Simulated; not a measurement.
**BeSe (zincblende type): how the settings move a single-point run**

How sensitive is a single-point run of BeSe (zincblende type) to its settings? A reference run comes first, then two runs with altered input.

Computed with an electronic-structure code (reference: DFT, PBEsol, PAW with the program's default frozen-core files, scalar-relativistic, unless a step's input says otherwise).

### 1 Starting point

Symmetry: F-43m, No. 216, cubic system. The conventional cell has a = 3.871 Å, b = 3.871 Å, c = 3.871 Å, α = 90.00°, β = 90.00°, γ = 90.00°. Be (site symmetry -43m) is surrounded by 4 Se at 1.68 Å. Se (site symmetry -43m) has 4 Be at 1.68 Å as nearest neighbours.

Structure file:

```cif
data_structure
_symmetry_space_group_name_H-M 'P 1'
_symmetry_Int_Tables_number 1
_cell_length_a 2.7373
_cell_length_b 2.7373
_cell_length_c 2.7373
_cell_angle_alpha 60.000
_cell_angle_beta 60.000
_cell_angle_gamma 60.000
_cell_volume 14.50
loop_
_atom_site_label
_atom_site_type_symbol
_atom_site_fract_x
_atom_site_fract_y
_atom_site_fract_z
_atom_site_occupancy
Be1 Be 0.00000 0.00000 0.00000 1
Se1 Se 0.25000 0.25000 0.25000 1
```

### 2 Baseline

The input, input.yaml:

```yaml
crystal:
  lattice:
    - [0.0, 1.9355726515, 1.9355726515]
    - [1.9355726515, 0.0, 1.9355726515]
    - [1.9355726515, 1.9355726515, 0.0]
  atoms:
    - { symbol: Be, position: [0.0, 0.0, 0.0] }
    - { symbol: Se, position: [0.25, 0.25, 0.25] }
kpoints:
  mp_grid: { grid: [14, 14, 14] }
  band_path:
    path:
      - [0.0, 0.0, 0.0]
      - [-0.5, -0.5, 0.0]
      - [-0.375, -0.375, 0.25]
      - [-0.375, 0.0, 0.375]
      - [0.0, 0.0, 0.0]
      - [0.0, 0.0, 0.5]
      - [-0.5, -0.25, 0.25]
      - [-0.5, -0.5, 0.0]
    npoints: 8
scf:
  occupations: { method: fermi_dirac, width: 0.1 }
hamiltonian:
  xc: pbesol
  pseudopotentials: { kind: paw }
output:
  forces: true
  stress: true
  eigenvalues: true
  populations: true
  dos: { projected: true, de: 0.2, e_range: [-14, 8] }
```

On the command line:

```
> dft run input.yaml --threads 1 --pin off --max-ram 2048MiB --backend cpu --events-out ev --progress --plain --runs-dir out
```

From the output:

```text
[...]
Basis set: ecut = 420 eV, 283 PW (Γ), exchange–correlation on 40×40×40 points (8 copies of the dense FFT grid, shifted against one another)
[...]
k-points: 104 of 2744 (time reversal used)
[...]
SCF iter   1: F=—  HF=-5506.129917 eV  |F-HF|=—  |Δ(HF+E_count)|=         —  Δρ=2.50e-2  dr2=4.86e-2  ethr=1.77e-3  ⟨swp⟩=5.5  Hψ=8391  notcnv=0
preconditioner: auto → none  [metal: Δε(μ)=0.193 eV  Ē_g=18.707 eV  σ=0.100 eV  W_gap=0.43  n_scr=8 (ndim 8)  ℏωp=27.6 eV  f_vac=0.000  D(μ)=0.08/eV (n_scr^D=0)  sad-step TF]
SCF iter   2: F=—  HF=-5506.116143 eV  |F-HF|=—  |Δ(HF+E_count)|=   1.38e-2  Δρ=1.49e-2  dr2=1.92e-2  ethr=2.70e-4  ⟨swp⟩=1.9  Hψ=2415  notcnv=0
[...]
SCF iter   5: F=—  HF=-5506.107571 eV  |F-HF|=—  |Δ(HF+E_count)|=   2.17e-6  Δρ=4.86e-5  dr2=3.19e-7  ethr=1.57e-8  ⟨swp⟩=2.0  Hψ=2291  notcnv=0
SCF iter   6: F=-5506.107571 eV  HF=-5506.107571 eV  |F-HF|=3.18e-9  |Δ(HF+E_count)|=   3.16e-7  Δρ=9.26e-6  dr2=6.68e-9  ethr=5.56e-10  ⟨swp⟩=6.1  Hψ=6965  notcnv=0
[...]
SCF converged after 6 iterations
Free energy (F): -5506.107571 eV
[...]
E sigma→0 (E₀):  -5506.106084 eV
[...]
Fermi energy:    24.106857 eV
[...]
  P = ⅓ Tr σ = 330.8019 GPa (3308.019 kbar)
[...]
```

It took 5.5 s on 1 thread of Arm Neoverse N1, shared host; peak memory 0.29 GiB.

### 3 Changing settings: symmetry.detect false

Edit input.yaml of step 2 so:

```diff
@@ -8,2 +8,3 @@
     - { symbol: Se, position: [0.25, 0.25, 0.25] }
+  symmetry: { detect: false }
 kpoints:
@@ -31,2 +32 @@
   populations: true
-  dos: { projected: true, de: 0.2, e_range: [-14, 8] }
```

On the command line:

```
> dft run input.yaml --threads 1 --pin off --max-ram 2048MiB --backend cpu --events-out ev --progress --plain --runs-dir out
```

Log:

```text
Engine: dft
Pseudopotentials: kind: paw
Pseudopotential: Be, paw, valence charge 2, recommended cutoff 420 eV (normal)
Pseudopotential: Se, paw, valence charge 16, recommended cutoff 420 eV (normal)
Functional definition: PBEsol
  exchange = pbesol_x
  correlation = pbesol_c
Crystal: 2 atoms, lattice volume = 14.503 Å³
Basis set: ecut = 420 eV, 283 PW (Γ), exchange–correlation on 40×40×40 points (8 copies of the dense FFT grid, shifted against one another)
Bands: 13, of which v1, the nominal top of the filled ones, is band 9 counted from 1 (8 counted from 0)
Symmetry: 1 space group operations
k-points: 1376 of 2744 (time reversal used)
Non-local potential: Be, projectors of the file, l = 0: 2, l = 1: 2, l = 2: 1
Non-local potential: Se, projectors of the file, l = 0: 2, l = 1: 2, l = 2: 3, l = 3: 1
PAW form: soft (Blöchl's): semilocal exchange-correlation on the pseudo side does not see the compensation charge
PAW frozen core: Be, regenerated for the run's functional, and the local potential with it (the file was generated under x = pbe(κ = 0.804, μ = 0.2195149727645171), c = pbe(β = 0.06672455060314922))
PAW frozen core: Se, regenerated for the run's functional, and the local potential with it (the file was generated under x = pbe(κ = 0.804, μ = 0.2195149727645171), c = pbe(β = 0.06672455060314922))
PAW one-centre angular grid: Be, 110 points (default); XC on 64 Gauss nodes
PAW one-centre angular grid: Se, 590 points (default); XC on 64 Gauss nodes
Initial density: superposition of atomic densities (neutral atoms: chi_scale 0, normalization atom), corrected by the library's trained network
Initial wavefunctions: pseudopotential atomic-orbital guess
Functional: x = pbesol(κ = 0.804, μ = 0.12345679012345678), c = pbesol(β = 0.046)
SCF iter   1: F=—  HF=-5506.129919 eV  |F-HF|=—  |Δ(HF+E_count)|=         —  Δρ=2.50e-2  dr2=4.86e-2  ethr=1.77e-3  ⟨swp⟩=5.6  Hψ=112498  notcnv=0
preconditioner: auto → none  [metal: Δε(μ)=0.193 eV  Ē_g=18.707 eV  σ=0.100 eV  W_gap=0.43  n_scr=8 (ndim 8)  ℏωp=27.6 eV  f_vac=0.000  D(μ)=0.08/eV (n_scr^D=0)  sad-step TF]
SCF iter   2: F=—  HF=-5506.116141 eV  |F-HF|=—  |Δ(HF+E_count)|=   1.38e-2  Δρ=1.49e-2  dr2=1.92e-2  ethr=2.70e-4  ⟨swp⟩=1.9  Hψ=31701  notcnv=0
SCF iter   3: F=—  HF=-5506.107569 eV  |F-HF|=—  |Δ(HF+E_count)|=   8.57e-3  Δρ=1.06e-3  dr2=5.97e-5  ethr=1.06e-4  ⟨swp⟩=2.0  Hψ=27875  notcnv=0
SCF iter   4: F=—  HF=-5506.107573 eV  |F-HF|=—  |Δ(HF+E_count)|=   4.79e-6  Δρ=1.53e-4  dr2=2.77e-6  ethr=3.32e-7  ⟨swp⟩=2.0  Hψ=29799  notcnv=0
SCF iter   5: F=—  HF=-5506.107571 eV  |F-HF|=—  |Δ(HF+E_count)|=   2.17e-6  Δρ=4.80e-5  dr2=3.12e-7  ethr=1.54e-8  ⟨swp⟩=2.0  Hψ=30290  notcnv=0
SCF iter   6: F=-5506.107571 eV  HF=-5506.107571 eV  |F-HF|=3.22e-9  |Δ(HF+E_count)|=   3.10e-7  Δρ=9.24e-6  dr2=6.60e-9  ethr=5.56e-10  ⟨swp⟩=6.1  Hψ=93276  notcnv=0
SCF 1 converged in 6 iterations: F = -5506.107571 eV  dr2 = 6.60e-9
NSCF: frozen V_eff on 57 k-points
SCF converged after 6 iterations
Free energy (F): -5506.107571 eV
Harris-Foulkes:  -5506.107571 eV  (|F-HF|=3.22e-9)
Internal energy: -5506.104597 eV  (E = F + TS)
E sigma→0 (E₀):  -5506.106084 eV
Entropy (-TS):   -0.002973 eV (-1.487 meV/atom)
Fermi energy:    24.106857 eV
--- Per-component energies (eV) ---
  E_band       = -144.609357
  E_kinetic    = 180.988069
  E_local      = -1631.779683  (includes V_loc(G=0)·N_el)
  E_nonlocal   = -587.405366
  E_hartree    = 903.502324
  E_xc         = -138.320999
  E_vxc        = -138.341402  (∫ρ·V_xc dr)
  E_paw        = -1921.567638  (= ΣΔE_a)
  E_vpaw       = 224.923334  (= ΣTr[D̂ρ^β])
  E_aug_tail   = -0.000543  (compensation charges beyond the density's cutoff)
  E_ewald      = -2312.538743
  E_core_change = 1.017982  (= ΣΔE_core)
  E_smearing   = -0.002973  (= −TS)
  E_closure    = 0.000000  (closes the sum)
  Σ components = -5506.107571   (vs F -5506.107571, Δ=0.00e0)
--- Forces (eV/Å), atoms counted from 1 ---
  atom   1  Be     0.00000034     0.00000024     0.00000023
  atom   2  Se     0.00000013     0.00000006     0.00000010
  max |Σ_I F_I| component: 4.68e-7 eV/Å
--- Stress (GPa, compression-positive) ---
      330.801879      -0.000001      -0.000001
       -0.000001     330.801879      -0.000000
       -0.000001      -0.000000     330.801879
  P = ⅓ Tr σ = 330.8019 GPa (3308.019 kbar)
--- Band table (eV; the first three rows and the last of 1376) ---
  k-point 0: bands = ["-25.7211", "-25.7211", "-25.7211", "-25.6391", "-25.6391", "1.2199", "24.4060", "24.4060", "24.4060", "27.9156", "27.9156", "27.9156", "36.8184"]
  k-point 1: bands = ["-25.7197", "-25.7195", "-25.7195", "-25.6391", "-25.6391", "1.3447", "22.9306", "24.0159", "24.0159", "28.4134", "28.4134", "28.9134", "37.3082"]
  k-point 2: bands = ["-25.7158", "-25.7153", "-25.7153", "-25.6389", "-25.6389", "1.7175", "20.3478", "23.2524", "23.2524", "29.3753", "29.3753", "30.1910", "36.7945"]
  k-point 1375: bands = ["-25.6994", "-25.6994", "-25.6925", "-25.6287", "-25.6287", "5.8108", "10.1836", "21.1110", "21.1110", "28.9472", "28.9472", "31.9085", "35.1858"]
--- Löwdin populations: 2 sites ---
  site symbol       q [e]
     0     Be      0.4563
     1     Se     17.0214
  spilling = 0.029017 (of n_electrons = 18.000000)
```

Wall time 58 s (1 thread of Arm Neoverse N1, shared host); peak memory 0.6 GiB.

Energy and cycle count are those of the reference, so the change (use of symmetry) left the result and the number of cycles as they were.

### 4 The same system, input altered

The input, input.yaml:

```yaml
crystal:
  lattice:
    - [0.0, 1.9355726515, 1.9355726515]
    - [1.9355726515, 0.0, 1.9355726515]
    - [1.9355726515, 1.9355726515, 0.0]
  atoms:
    - { symbol: Be, position: [0.0, 0.0, 0.0] }
    - { symbol: Se, position: [0.25, 0.25, 0.25] }
kpoints:
  mp_grid: { grid: [14, 14, 14] }
scf:
  occupations: { method: methfessel_paxton, width: 0.025 }
hamiltonian:
  xc: pbesol
  pseudopotentials: { kind: paw, source: jth }
output:
  forces: true
  stress: true
  eigenvalues: true
```

On the command line:

```
> dft run input.yaml --threads 1 --pin off --max-ram 2048MiB --backend cpu --events-out ev --progress --plain --runs-dir out
```

Log:

```text
Error: inconsistent input (hamiltonian.pseudopotentials.source, hamiltonian.xc, hamiltonian.pseudopotentials.xc_functional): this build's library has no table of `source: jth` for `kind: paw` and the PBEsol files: it has one for `kind: paw` and the PBE files, or for `kind: paw` and the LDA files. Leave `source` out
```

Run time: 0.03 s. Hardware: 1 thread of Arm Neoverse N1, shared host; peak memory 0.036 GiB.

### 5 Why it ended so

The program refused the input before any cycle. It says: «inconsistent input (hamiltonian.pseudopotentials.source, hamiltonian.xc ...»

Look at the input: hamiltonian.pseudopotentials.source is jth. What was asked isn't available in this combination.

Fix: delete hamiltonian.pseudopotentials.source (the default then holds).

### 6 Side by side

```tsv
run	ending	energy change	pressure (GPa)	gap (eV)	force (eV/Å)	cycles	time
reference	converged	0	330.8	0.00	0.00	6	5.5 s
1: symmetry.detect false	converged	0.0 meV/atom	330.8	0.00	0.00	6	58 s
2: occupations.method methfessel_paxton, occupations.width 0.025, pseudopotentials.source jth	refused	-	-	-	-	-	0.03 s
```

Times don't compare one to one where runs were asked for different outputs or read a saved state (see the inputs); cycles may leave out searches for a lower state.

Residual by cycle in the longest SCF loop of each run; runs are numbered as in the table. The quantity is the density residual dr2, in eV.

```tsv
cycle	reference	run 1
1	0.0486	0.0486
2	0.0192	0.0192
3	6.1e-5	6.0e-5
4	2.8e-6	2.8e-6
5	3.2e-7	3.1e-7
6	6.7e-9	6.6e-9
```

«symmetry.detect false» leaves the energy as it was. The structure is not at rest: the sound run finds 331 GPa, so these are no properties of the relaxed crystal.  1 of the 2 altered inputs did not end normally.
